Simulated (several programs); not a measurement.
# What each method gives for MoOTe (Janus 2H monolayer)

A free-standing Janus 2H monolayer of MoOTe, relaxed with r2SCAN in the unnamed code, was computed with several methods. In-plane lattice: a = 3.182 Å, b = 3.182 Å, γ = 120.0°; thickness between the outer nuclei 2.99 Å. Mo has 3 O at 2.11 Å and 3 Te at 2.68 Å; O has 3 Mo at 2.11 Å; Te has 3 Mo at 2.68 Å and 6 Te at 3.18 Å. No spin polarisation and no zero-point or thermal motion; the cell was built from a prototype and may be hypothetical.

```
CELL_PARAMETERS angstrom
3.18225 0.00000 0.00000
-1.59112 2.75591 0.00000
0.00000 0.00000 30.43320
ATOMIC_POSITIONS crystal
Mo 0.33333 0.66667 0.30577
O 0.66667 0.33333 0.33985
Te 0.66667 0.33333 0.24157
```
Two periodic directions, a and b.

Gaps and times are for a single point on this cell. Times are rough, from shared hosts (Arm Neoverse V2), and each method has its own mesh and cell size. PM6 (MOPAC), PM7 (MOPAC), GFN1-xTB (tblite), GFN2-xTB (tblite) treat a cluster of cells at its zone centre, which samples few k points: where these miss a band edge, the gap comes out too large for that reason alone. Gaps from k meshes are read at a limited set of points (mesh, symmetry points, PBE's band edges), so each method's own least gap may be somewhat smaller. xTB and the PM methods were fitted mostly to molecules, and can miss a solid's gap by electronvolts. Minimal bases can be far off for gaps. Times of the plane-wave ladder aren't listed, since it ran on unlike processors and cards. GLLB-SC's gap includes the derivative discontinuity. d marks a direct gap, i an indirect one (no mark: not told apart), a dash a value that wasn't computed or didn't pass its checks.

```csv
method,kind,gap (eV),atoms computed,processor time
GFN1-xTB (tblite),tight binding,0.24,cluster,–
GFN2-xTB (tblite),tight binding,0.26,cluster,–
PM7 (MOPAC),semi-empirical,4.06,cluster,–
light PBE (260 eV and a coarse mesh),light plane-wave,0.22 i,3,3.6 s
PM6 (MOPAC),semi-empirical,3.32,cluster,–
PBE/single zeta (GPAW),small basis,overlap 0.21,3,–
PBE,semilocal,0.22 i,3,–
PBE+SOC,semilocal,0.20 i,3,–
LDA,semilocal,0.20 i,3,–
GLLB-SC (GPAW),model potential,0.56,3,–
r2SCAN,semilocal,0.30 i,3,–
HSE06,hybrid,0.69 i,3,–
PBE0,hybrid,1.38 i,3,–
HSE06+SOC,hybrid,0.66 i,3,–
Hartree-Fock,exact exchange,5.20 d,3,–
```

Against HSE06 (0.69 eV) and with closed or daggered gaps left aside, the nearest gap at the points sampled is that of HSE06+SOC (-0.03 eV) and the farthest that of Hartree-Fock (+4.51 eV). HSE06 is only a yardstick of convenience, and nearness to it can be luck.

Only the rows marked +SOC include spin-orbit coupling.
